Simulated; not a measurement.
What a trial cell of Al₃BP₄ relaxes into

These are results of DFT PBE, scalar-relativistic, plane waves, PAW, not measurements. Cutoff 420 eV, Gaussian smearing, Γ-centred meshes. Cell and atoms relax first on a coarse mesh, the cell is then made exact in the group found at 0.06 to 0.08 Å, and last on a converged mesh; the steps can't lower the symmetry of their start. No spin polarisation.

This trial cell of Al₃BP₄ was written down by chemical analogy (Pmn2_1, No. 31). Its size is a guess.

```cif
data_structure
_symmetry_space_group_name_H-M 'Pmn2_1'
_symmetry_Int_Tables_number 31
_cell_length_a 7.2100
_cell_length_b 6.2500
_cell_length_c 5.8900
_cell_angle_alpha 90.000
_cell_angle_beta 90.000
_cell_angle_gamma 90.000
_cell_volume 265.42
loop_
_atom_site_label
_atom_site_type_symbol
_atom_site_symmetry_multiplicity
_atom_site_Wyckoff_symbol
_atom_site_fract_x
_atom_site_fract_y
_atom_site_fract_z
_atom_site_occupancy
Al1 Al 2 a 0.50000 0.83000 0.00000 1
Al2 Al 4 b 0.75000 0.67000 0.50000 1
B1 B 2 a 0.00000 0.83000 0.00000 1
P1 P 2 a 0.00000 0.83000 0.36000 1
P2 P 4 b 0.25000 0.67000 0.87500 1
P3 P 2 a 0.50000 0.83000 0.37500 1
```

The zero of energy is the elements' standard structures at the same level; no fitted shifts are applied. The references include black phosphorus.

**Question.** What does it relax into?

**Answer.** The symmetry stays Pmn2_1 (No. 31). The volume per atom grows by 10.2 %, from 16.6 to 18.3 Å³. The shortest distance goes from 2.12 Å (B–P) to 2.00 Å (B–P). Conventional cell: a = 7.431 Å, b = 6.433 Å, c = 6.119 Å. Around Al on a site of symmetry m lie 4 P at 2.38–2.43 Å; Al on a site of symmetry 1 is surrounded by 4 P at 2.35–2.39 Å; B is surrounded by 4 P at 2.00–2.02 Å; P on a site of symmetry m is surrounded by 1 B at 2.02 Å and 3 Al at 2.35–2.38 Å; P on a site of symmetry 1 is surrounded by 1 B at 2.02 Å and 3 Al at 2.38–2.43 Å; 1 more site not described.

```cif
data_structure
_symmetry_space_group_name_H-M 'Pmn2_1'
_symmetry_Int_Tables_number 31
_cell_length_a 7.4313
_cell_length_b 6.4330
_cell_length_c 6.1194
_cell_angle_alpha 90.000
_cell_angle_beta 90.000
_cell_angle_gamma 90.000
_cell_volume 292.54
loop_
_atom_site_label
_atom_site_type_symbol
_atom_site_symmetry_multiplicity
_atom_site_Wyckoff_symbol
_atom_site_fract_x
_atom_site_fract_y
_atom_site_fract_z
_atom_site_occupancy
Al1 Al 2 a 0.50000 0.84648 0.99766 1
Al2 Al 4 b 0.74751 0.67278 0.49896 1
B1 B 2 a 0.00000 0.82881 0.99839 1
P1 P 2 a 0.00000 0.82135 0.32782 1
P2 P 4 b 0.22102 0.68077 0.88772 1
P3 P 2 a 0.50000 0.87863 0.38775 1
```

**Question.** How does it come out in energy, and is it a metal?

**Answer.** The energy over the elements is −0.475 eV/atom and the gap on the 4×4×6 mesh of the 16-atom cell is 1.30 eV.

Whether it is stable depends on the other phases of the system, which aren't compared here.

The last run used Gaussian smearing of 0.02 eV. Kohn–Sham gaps at this level usually fall short of measured ones. The reference form of P is held partly by dispersion forces, which this level lacks. A later test with randomly moved atoms came back to the same energy, though modes that don't fit the test's cell weren't probed.

Of two of the runs behind this (PBE cell relaxation; inputs of 16 atoms), the shorter took 47 s of wall time and the longer 83 s, on one thread of Intel Xeon 6975P-C (Granite Rapids). Launch command: `dft run input.yaml --threads 1 --pin off --max-ram 2560MiB --backend cpu --events-out ev --progress --plain --runs-dir out`. The hosts were shared, and the program was a development build.
